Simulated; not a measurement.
# LaTl3 (AuCu3 type): zero-pressure volume and bulk modulus with r²SCAN

What volume and stiffness does r²SCAN give for LaTl3 (AuCu3 type)?

Program: an electronic-structure code. Level of theory: DFT r²SCAN, scalar-relativistic, plane waves, PAW. These are calculated values, not measurements.

1 further run of the same task is left out (it didn't finish).

### 1 The structure to begin with

It takes space group Pm-3m (No. 221, cubic). The conventional cell has a = 4.799 Å, b = 4.799 Å, c = 4.799 Å, α = 90.00°, β = 90.00°, γ = 90.00°. Around La (site symmetry m-3m) lie 12 Tl at 3.39 Å. Tl (site symmetry 4/mmm) has 4 La at 3.39 Å and 8 Tl at 3.39 Å as nearest neighbours.

Coordinates:

```cif
data_structure
_symmetry_space_group_name_H-M 'Pm-3m'
_symmetry_Int_Tables_number 221
_cell_length_a 4.7990
_cell_length_b 4.7990
_cell_length_c 4.7990
_cell_angle_alpha 90.000
_cell_angle_beta 90.000
_cell_angle_gamma 90.000
_cell_volume 110.52
loop_
_atom_site_label
_atom_site_type_symbol
_atom_site_symmetry_multiplicity
_atom_site_Wyckoff_symbol
_atom_site_fract_x
_atom_site_fract_y
_atom_site_fract_z
_atom_site_occupancy
La1 La 1 a 0.00000 0.00000 0.00000 1
Tl1 Tl 3 c 0.00000 0.50000 0.50000 1
```

At PBE, an earlier run found 3.42 GPa for this cell of 27.631 Å³/atom (6×6×6 mesh), metallic. The cell is compressed at this level.

### 2 At the given cell

The input, input.yaml:

```yaml
crystal:
  lattice:
    - [4.7989986337, 0.0, 0.0]
    - [0.0, 4.7989986337, 0.0]
    - [0.0, 0.0, 4.7989986337]
  atoms:
    - { symbol: La, position: [0.0, 0.0, 0.0] }
    - { symbol: Tl, position: [0.0, 0.5, 0.5] }
    - { symbol: Tl, position: [0.5, 0.5, 0.0] }
    - { symbol: Tl, position: [0.5, 0.0, 0.5] }
basis:
  ecutwfc: 500
  ecutrho_ratio: 4
kpoints:
  mp_grid: { grid: [6, 6, 6] }
hamiltonian:
  xc: r2scan
scf:
  occupations: { method: gaussian, width: 0.05 }
output:
  forces: true
  stress: true
  eigenvalues: true
```

Command:

```bash
> dft run input.yaml --threads 4 --pin off --max-ram 6144MiB --backend cpu --events-out ev --progress --plain --runs-dir out
```

The log of the run (excerpt; [...] marks lines left out):

```text
Warning: RAYON_NUM_THREADS=4 ignored (pool sized by the plan → 4); use --threads N
[...]
Pseudopotentials: kind: paw
Pseudopotential: La, paw, valence charge 11, recommended cutoff 500 eV (meta_gga), La.paw
Pseudopotential: Tl, paw, valence charge 13, recommended cutoff 500 eV (meta_gga), Tl.paw
Functional definition: r2SCAN
[...]
Crystal: 4 atoms, lattice volume = 110.523 Å³
Basis set: ecut = 500 eV, 2801 PW (Γ), exchange–correlation on 144×144×144 points (64 copies of the dense FFT grid, shifted against one another)
Bands: 30, of which v1, the nominal top of the filled ones, is band 25 counted from 1 (24 counted from 0)
Symmetry: 48 space group operations
Space group: Pm-3m (ITA 221), of the structure as read, at distance tolerance 4.8e-5 Å
k-points: 20 of 216
[...]
SCF iter   1: F=—  HF=-40642.137195 eV  |F-HF|=—  |Δ(HF+E_count)|=         —  Δρ=9.23e-3  dr2=1.17e-1  dr2_τ=3.59e-2  ethr=1.77e-3  ⟨swp⟩=5.4  Hψ=2566  notcnv=0
[...]
SCF iter   7: F=-40642.185142 eV  HF=-40642.185142 eV  |F-HF|=5.18e-8  |Δ(HF+E_count)|=   3.75e-7  Δρ=5.63e-6  dr2=3.66e-8  dr2_τ=8.68e-10  ethr=2.00e-10  ⟨swp⟩=9.5  Hψ=2874  notcnv=0
[...]
SCF converged after 7 iterations
Free energy (F): -40642.185142 eV
[...]
E sigma→0 (E₀):  -40642.183968 eV
Entropy (-TS):   -0.002349 eV (-0.587 meV/atom)
Fermi energy:    11.995842 eV
[...]
--- Forces (eV/Å), atoms counted from 1 ---
  atom   1  La    -0.00000000     0.00000000     0.00000000
  atom   2  Tl     0.00000000     0.00000000     0.00000000
  atom   3  Tl    -0.00000000    -0.00000000    -0.00000000
  atom   4  Tl    -0.00000000    -0.00000000    -0.00000000
[...]
--- Stress (GPa, compression-positive) ---
        2.264199       0.000000       0.000000
        0.000000       2.264199       0.000000
        0.000000       0.000000       2.264199
  P = ⅓ Tr σ = 2.2642 GPa (22.642 kbar)
--- Band table (eV; the first three rows and the last of 20) ---
[...]
```

Run time: 1.5 s. Hardware: 4 threads of Intel Xeon 6975P-C (Granite Rapids), shared host; peak memory 0.7 GiB.

Result: volume 27.631 Å³/atom, pressure 2.26 GPa, no gap.

### 3 Stepping to 28.048 Å³/atom

input.yaml: that of step 2 with these lines changed.

```diff
@@ -2,5 +2,5 @@
   lattice:
-    - [4.7989986337, 0.0, 0.0]
-    - [0.0, 4.7989986337, 0.0]
-    - [0.0, 0.0, 4.7989986337]
+    - [4.8230245651, 0.0, 0.0]
+    - [0.0, 4.8230245651, 0.0]
+    - [0.0, 0.0, 4.8230245651]
   atoms:
```

Command:

```bash
> dft run input.yaml --threads 4 --pin off --max-ram 6144MiB --backend cpu --events-out ev --progress --plain --runs-dir out
```

The log of the run (excerpt; [...] marks lines left out):

```text
Warning: RAYON_NUM_THREADS=4 ignored (pool sized by the plan → 4); use --threads N
[...]
[... 4 set-up lines as earlier in the session ...]
[...]
Crystal: 4 atoms, lattice volume = 112.191 Å³
Basis set: ecut = 500 eV, 2897 PW (Γ), exchange–correlation on 144×144×144 points (64 copies of the dense FFT grid, shifted against one another)
Bands: 30, of which v1, the nominal top of the filled ones, is band 25 counted from 1 (24 counted from 0)
[... 2 set-up lines as earlier in the session ...]
k-points: 20 of 216
[...]
SCF iter   1: F=—  HF=-40642.160605 eV  |F-HF|=—  |Δ(HF+E_count)|=         —  Δρ=9.17e-3  dr2=1.18e-1  dr2_τ=3.52e-2  ethr=1.77e-3  ⟨swp⟩=5.3  Hψ=2549  notcnv=0
[...]
SCF iter   7: F=-40642.203989 eV  HF=-40642.203989 eV  |F-HF|=5.28e-8  |Δ(HF+E_count)|=   3.83e-7  Δρ=5.71e-6  dr2=3.80e-8  dr2_τ=9.44e-10  ethr=2.00e-10  ⟨swp⟩=9.3  Hψ=2871  notcnv=0
[...]
SCF converged after 7 iterations
Free energy (F): -40642.203989 eV
[...]
E sigma→0 (E₀):  -40642.202800 eV
Entropy (-TS):   -0.002379 eV (-0.595 meV/atom)
Fermi energy:    11.780009 eV
[...]
--- Forces (eV/Å), atoms counted from 1 ---
  atom   1  La    -0.00000000     0.00000000    -0.00000000
  atom   2  Tl     0.00000000    -0.00000000     0.00000000
  atom   3  Tl    -0.00000000     0.00000000     0.00000000
  atom   4  Tl     0.00000000    -0.00000000    -0.00000000
[...]
--- Stress (GPa, compression-positive) ---
        1.370720       0.000000       0.000000
        0.000000       1.370720       0.000000
       -0.000000       0.000000       1.370720
  P = ⅓ Tr σ = 1.3707 GPa (13.707 kbar)
--- Band table (eV; the first three rows and the last of 20) ---
[...]
```

Wall time 1.5 s (4 threads of Intel Xeon 6975P-C (Granite Rapids), shared host); peak memory 0.68 GiB.

This gives: volume 28.048 Å³/atom, pressure 1.37 GPa, a metal on this mesh.

### 4 Stepping to 28.762 Å³/atom

input.yaml: that of step 3 with these lines changed.

```diff
@@ -2,5 +2,5 @@
   lattice:
-    - [4.8230245651, 0.0, 0.0]
-    - [0.0, 4.8230245651, 0.0]
-    - [0.0, 0.0, 4.8230245651]
+    - [4.8636233884, 0.0, 0.0]
+    - [0.0, 4.8636233884, 0.0]
+    - [0.0, 0.0, 4.8636233884]
   atoms:
```

Command:

```bash
> dft run input.yaml --threads 4 --pin off --max-ram 6144MiB --backend cpu --events-out ev --progress --plain --runs-dir out
```

The log of the run (excerpt; [...] marks lines left out):

```text
Warning: RAYON_NUM_THREADS=4 ignored (pool sized by the plan → 4); use --threads N
[...]
[... 4 set-up lines as earlier in the session ...]
[...]
Crystal: 4 atoms, lattice volume = 115.048 Å³
Basis set: ecut = 500 eV, 2945 PW (Γ), exchange–correlation on 144×144×144 points (64 copies of the dense FFT grid, shifted against one another)
Bands: 30, of which v1, the nominal top of the filled ones, is band 25 counted from 1 (24 counted from 0)
[... 1 set-up line as earlier in the session ...]
Space group: Pm-3m (ITA 221), of the structure as read, at distance tolerance 4.9e-5 Å
k-points: 20 of 216
[...]
SCF iter   1: F=—  HF=-40642.179861 eV  |F-HF|=—  |Δ(HF+E_count)|=         —  Δρ=9.08e-3  dr2=1.20e-1  dr2_τ=3.40e-2  ethr=1.77e-3  ⟨swp⟩=5.4  Hψ=2539  notcnv=0
[...]
SCF iter   7: F=-40642.216001 eV  HF=-40642.216001 eV  |F-HF|=5.14e-8  |Δ(HF+E_count)|=   3.75e-7  Δρ=5.63e-6  dr2=3.74e-8  dr2_τ=9.59e-10  ethr=2.00e-10  ⟨swp⟩=9.5  Hψ=2867  notcnv=0
[...]
SCF converged after 7 iterations
Free energy (F): -40642.216001 eV
[...]
E sigma→0 (E₀):  -40642.214777 eV
Entropy (-TS):   -0.002448 eV (-0.612 meV/atom)
Fermi energy:    11.424846 eV
[...]
--- Forces (eV/Å), atoms counted from 1 ---
  atom   1  La    -0.00000000     0.00000000    -0.00000000
  atom   2  Tl     0.00000000    -0.00000000     0.00000000
  atom   3  Tl     0.00000000    -0.00000000    -0.00000000
  atom   4  Tl    -0.00000000    -0.00000000     0.00000000
[...]
--- Stress (GPa, compression-positive) ---
        0.009591      -0.000000       0.000000
       -0.000000       0.009591       0.000000
        0.000000       0.000000       0.009591
  P = ⅓ Tr σ = 0.0096 GPa (0.096 kbar)
--- Band table (eV; the first three rows and the last of 20) ---
[...]
```

Wall time 1.5 s (4 threads of Intel Xeon 6975P-C (Granite Rapids), shared host); peak memory 0.69 GiB.

Read off: volume 28.762 Å³/atom, pressure 0.01 GPa, a metal on this mesh.

### 5 Volume × 0.98 of the new zero

input.yaml: that of step 4 with these lines changed.

```diff
@@ -2,5 +2,5 @@
   lattice:
-    - [4.8636233884, 0.0, 0.0]
-    - [0.0, 4.8636233884, 0.0]
-    - [0.0, 0.0, 4.8636233884]
+    - [4.8309806371, 0.0, 0.0]
+    - [0.0, 4.8309806371, 0.0]
+    - [0.0, 0.0, 4.8309806371]
   atoms:
```

Command:

```bash
> dft run input.yaml --threads 4 --pin off --max-ram 6144MiB --backend cpu --events-out ev --progress --plain --runs-dir out
```

The log of the run (excerpt; [...] marks lines left out):

```text
Warning: RAYON_NUM_THREADS=4 ignored (pool sized by the plan → 4); use --threads N
[...]
[... 4 set-up lines as earlier in the session ...]
[...]
Crystal: 4 atoms, lattice volume = 112.747 Å³
Basis set: ecut = 500 eV, 2897 PW (Γ), exchange–correlation on 144×144×144 points (64 copies of the dense FFT grid, shifted against one another)
Bands: 30, of which v1, the nominal top of the filled ones, is band 25 counted from 1 (24 counted from 0)
[... 2 set-up lines as earlier in the session ...]
k-points: 20 of 216
[...]
SCF iter   1: F=—  HF=-40642.166208 eV  |F-HF|=—  |Δ(HF+E_count)|=         —  Δρ=9.15e-3  dr2=1.18e-1  dr2_τ=3.49e-2  ethr=1.77e-3  ⟨swp⟩=5.3  Hψ=2548  notcnv=0
[...]
SCF iter   7: F=-40642.208262 eV  HF=-40642.208262 eV  |F-HF|=5.28e-8  |Δ(HF+E_count)|=   3.79e-7  Δρ=5.68e-6  dr2=3.78e-8  dr2_τ=9.22e-10  ethr=2.00e-10  ⟨swp⟩=9.6  Hψ=2890  notcnv=0
[...]
SCF converged after 7 iterations
Free energy (F): -40642.208262 eV
[...]
E sigma→0 (E₀):  -40642.207066 eV
Entropy (-TS):   -0.002391 eV (-0.598 meV/atom)
Fermi energy:    11.709478 eV
[...]
--- Forces (eV/Å), atoms counted from 1 ---
  atom   1  La    -0.00000000     0.00000000     0.00000000
  atom   2  Tl     0.00000000    -0.00000000    -0.00000000
  atom   3  Tl     0.00000000     0.00000000     0.00000000
  atom   4  Tl     0.00000000    -0.00000000     0.00000000
[...]
--- Stress (GPa, compression-positive) ---
        1.089661       0.000000       0.000000
       -0.000000       1.089661       0.000000
        0.000000       0.000000       1.089661
  P = ⅓ Tr σ = 1.0897 GPa (10.897 kbar)
--- Band table (eV; the first three rows and the last of 20) ---
[...]
```

It took 1.4 s on 4 threads of Intel Xeon 6975P-C (Granite Rapids), shared host; peak memory 0.69 GiB.

This gives: volume 28.187 Å³/atom, pressure 1.09 GPa, a metal on this mesh.

### 6 Volume × 1.02 of the new zero

input.yaml: that of step 5 with these lines changed.

```diff
@@ -2,5 +2,5 @@
   lattice:
-    - [4.8309806371, 0.0, 0.0]
-    - [0.0, 4.8309806371, 0.0]
-    - [0.0, 0.0, 4.8309806371]
+    - [4.8958337535, 0.0, 0.0]
+    - [0.0, 4.8958337535, 0.0]
+    - [0.0, 0.0, 4.8958337535]
   atoms:
```

Command:

```bash
> dft run input.yaml --threads 4 --pin off --max-ram 6144MiB --backend cpu --events-out ev --progress --plain --runs-dir out
```

The log of the run (excerpt; [...] marks lines left out):

```text
Warning: RAYON_NUM_THREADS=4 ignored (pool sized by the plan → 4); use --threads N
[...]
[... 4 set-up lines as earlier in the session ...]
[...]
Crystal: 4 atoms, lattice volume = 117.349 Å³
Basis set: ecut = 500 eV, 2945 PW (Γ), exchange–correlation on 144×144×144 points (64 copies of the dense FFT grid, shifted against one another)
Bands: 30, of which v1, the nominal top of the filled ones, is band 25 counted from 1 (24 counted from 0)
[... 2 set-up lines as earlier in the session ...]
k-points: 20 of 216
[...]
SCF iter   1: F=—  HF=-40642.178964 eV  |F-HF|=—  |Δ(HF+E_count)|=         —  Δρ=9.03e-3  dr2=1.23e-1  dr2_τ=3.32e-2  ethr=1.77e-3  ⟨swp⟩=5.4  Hψ=2551  notcnv=0
[...]
SCF iter   7: F=-40642.209123 eV  HF=-40642.209123 eV  |F-HF|=4.81e-8  |Δ(HF+E_count)|=   3.58e-7  Δρ=5.59e-6  dr2=3.70e-8  dr2_τ=1.03e-9  ethr=2.00e-10  ⟨swp⟩=9.6  Hψ=2877  notcnv=0
[...]
SCF converged after 7 iterations
Free energy (F): -40642.209123 eV
[...]
E sigma→0 (E₀):  -40642.207872 eV
Entropy (-TS):   -0.002503 eV (-0.626 meV/atom)
Fermi energy:    11.151255 eV
[...]
--- Forces (eV/Å), atoms counted from 1 ---
  atom   1  La    -0.00000000     0.00000000     0.00000000
  atom   2  Tl     0.00000000    -0.00000000    -0.00000000
  atom   3  Tl     0.00000000    -0.00000000    -0.00000000
  atom   4  Tl     0.00000000    -0.00000000     0.00000000
[...]
--- Stress (GPa, compression-positive) ---
       -0.948394       0.000000       0.000000
        0.000000      -0.948394       0.000000
        0.000000       0.000000      -0.948394
  P = ⅓ Tr σ = -0.9484 GPa (-9.484 kbar)
--- Band table (eV; the first three rows and the last of 20) ---
[...]
```

It took 1.6 s on 4 threads of Intel Xeon 6975P-C (Granite Rapids), shared host; peak memory 0.7 GiB.

This gives: volume 29.337 Å³/atom, pressure -0.95 GPa, a metal on this mesh.

### 7 Volume × 0.96 of the new zero

input.yaml: that of step 6 with these lines changed.

```diff
@@ -2,5 +2,5 @@
   lattice:
-    - [4.8958337535, 0.0, 0.0]
-    - [0.0, 4.8958337535, 0.0]
-    - [0.0, 0.0, 4.8958337535]
+    - [4.7978906902, 0.0, 0.0]
+    - [0.0, 4.7978906902, 0.0]
+    - [0.0, 0.0, 4.7978906902]
   atoms:
```

Command:

```bash
> dft run input.yaml --threads 4 --pin off --max-ram 6144MiB --backend cpu --events-out ev --progress --plain --runs-dir out
```

The log of the run (excerpt; [...] marks lines left out):

```text
Warning: RAYON_NUM_THREADS=4 ignored (pool sized by the plan → 4); use --threads N
[...]
[... 4 set-up lines as earlier in the session ...]
[...]
Crystal: 4 atoms, lattice volume = 110.446 Å³
Basis set: ecut = 500 eV, 2801 PW (Γ), exchange–correlation on 144×144×144 points (64 copies of the dense FFT grid, shifted against one another)
Bands: 30, of which v1, the nominal top of the filled ones, is band 25 counted from 1 (24 counted from 0)
[... 2 set-up lines as earlier in the session ...]
k-points: 20 of 216
[...]
SCF iter   1: F=—  HF=-40642.135888 eV  |F-HF|=—  |Δ(HF+E_count)|=         —  Δρ=9.24e-3  dr2=1.17e-1  dr2_τ=3.60e-2  ethr=1.77e-3  ⟨swp⟩=5.4  Hψ=2566  notcnv=0
[...]
SCF iter   7: F=-40642.184048 eV  HF=-40642.184048 eV  |F-HF|=5.17e-8  |Δ(HF+E_count)|=   3.74e-7  Δρ=5.63e-6  dr2=3.67e-8  dr2_τ=8.75e-10  ethr=2.00e-10  ⟨swp⟩=9.4  Hψ=2890  notcnv=0
[...]
SCF converged after 7 iterations
Free energy (F): -40642.184048 eV
[...]
E sigma→0 (E₀):  -40642.182873 eV
Entropy (-TS):   -0.002349 eV (-0.587 meV/atom)
Fermi energy:    12.005902 eV
[...]
--- Forces (eV/Å), atoms counted from 1 ---
  atom   1  La    -0.00000000     0.00000000     0.00000000
  atom   2  Tl     0.00000000     0.00000000     0.00000000
  atom   3  Tl    -0.00000000     0.00000000    -0.00000000
  atom   4  Tl    -0.00000000    -0.00000000     0.00000000
[...]
--- Stress (GPa, compression-positive) ---
        2.307072       0.000000      -0.000000
        0.000000       2.307072       0.000000
        0.000000       0.000000       2.307072
  P = ⅓ Tr σ = 2.3071 GPa (23.071 kbar)
--- Band table (eV; the first three rows and the last of 20) ---
[...]
```

Run time: 1.5 s. Hardware: 4 threads of Intel Xeon 6975P-C (Granite Rapids), shared host; peak memory 0.69 GiB.

Result: volume 27.612 Å³/atom, pressure 2.31 GPa, no gap.

### 8 Volume × 1.04 of the new zero

input.yaml: that of step 7 with these lines changed.

```diff
@@ -2,5 +2,5 @@
   lattice:
-    - [4.7978906902, 0.0, 0.0]
-    - [0.0, 4.7978906902, 0.0]
-    - [0.0, 0.0, 4.7978906902]
+    - [4.9276257726, 0.0, 0.0]
+    - [0.0, 4.9276257726, 0.0]
+    - [0.0, 0.0, 4.9276257726]
   atoms:
```

Command:

```bash
> dft run input.yaml --threads 4 --pin off --max-ram 6144MiB --backend cpu --events-out ev --progress --plain --runs-dir out
```

The log of the run (excerpt; [...] marks lines left out):

```text
Warning: RAYON_NUM_THREADS=4 ignored (pool sized by the plan → 4); use --threads N
[...]
[... 4 set-up lines as earlier in the session ...]
[...]
Crystal: 4 atoms, lattice volume = 119.650 Å³
Basis set: ecut = 500 eV, 2969 PW (Γ), exchange–correlation on 144×144×144 points (64 copies of the dense FFT grid, shifted against one another)
Bands: 30, of which v1, the nominal top of the filled ones, is band 25 counted from 1 (24 counted from 0)
[... 2 set-up lines as earlier in the session ...]
k-points: 20 of 216
[...]
SCF iter   1: F=—  HF=-40642.164650 eV  |F-HF|=—  |Δ(HF+E_count)|=         —  Δρ=9.00e-3  dr2=1.26e-1  dr2_τ=3.24e-2  ethr=1.77e-3  ⟨swp⟩=5.3  Hψ=2547  notcnv=0
[...]
SCF iter   7: F=-40642.189278 eV  HF=-40642.189277 eV  |F-HF|=4.42e-8  |Δ(HF+E_count)|=   3.45e-7  Δρ=5.69e-6  dr2=3.87e-8  dr2_τ=1.15e-9  ethr=2.00e-10  ⟨swp⟩=9.8  Hψ=2886  notcnv=0
[...]
SCF converged after 7 iterations
Free energy (F): -40642.189278 eV
[...]
E sigma→0 (E₀):  -40642.188000 eV
Entropy (-TS):   -0.002556 eV (-0.639 meV/atom)
Fermi energy:    10.888073 eV
[...]
--- Forces (eV/Å), atoms counted from 1 ---
  atom   1  La    -0.00000000    -0.00000000     0.00000000
  atom   2  Tl     0.00000000     0.00000000     0.00000000
  atom   3  Tl     0.00000000     0.00000000     0.00000000
  atom   4  Tl    -0.00000000    -0.00000000     0.00000000
[...]
--- Stress (GPa, compression-positive) ---
       -1.797785       0.000000      -0.000000
        0.000000      -1.797785       0.000000
       -0.000000       0.000000      -1.797785
  P = ⅓ Tr σ = -1.7978 GPa (-17.978 kbar)
--- Band table (eV; the first three rows and the last of 20) ---
[...]
```

It took 1.6 s on 4 threads of Intel Xeon 6975P-C (Granite Rapids), shared host; peak memory 0.69 GiB.

Read off: volume 29.913 Å³/atom, pressure -1.80 GPa, metallic.

### 9 Energy and pressure against volume

Energies have the smearing extrapolated to zero and count from the lowest point.

```tsv
volume (Å³/atom)	energy (meV/atom)	pressure (GPa)
27.612	7.98	2.31
28.187	1.93	1.09
28.762	0.00	0.01
29.337	1.73	-0.95
29.913	6.69	-1.80
```

volume (Å³/atom), energy (meV/atom) and a bar:
```
    27.61        8.0 ##############################
    28.19        1.9 #######
    28.76        0.0 
    29.34        1.7 ######
    29.91        6.7 #########################
```

### 10 What came out

```
       quantity           value
             V0  28.766 Å³/atom
             B0          51 GPa
gap on the mesh    none (metal)
    time in all            11 s
```

What this shows: r²SCAN puts the minimum at 28.77 Å³/atom, +4.1 % from the cell given, which stood at 3.4 GPa under PBE, with a bulk modulus of 51 GPa. Spin–orbit coupling is left out, though the cell holds Tl; in elements this heavy it can shift levels and gaps by tenths of an eV.
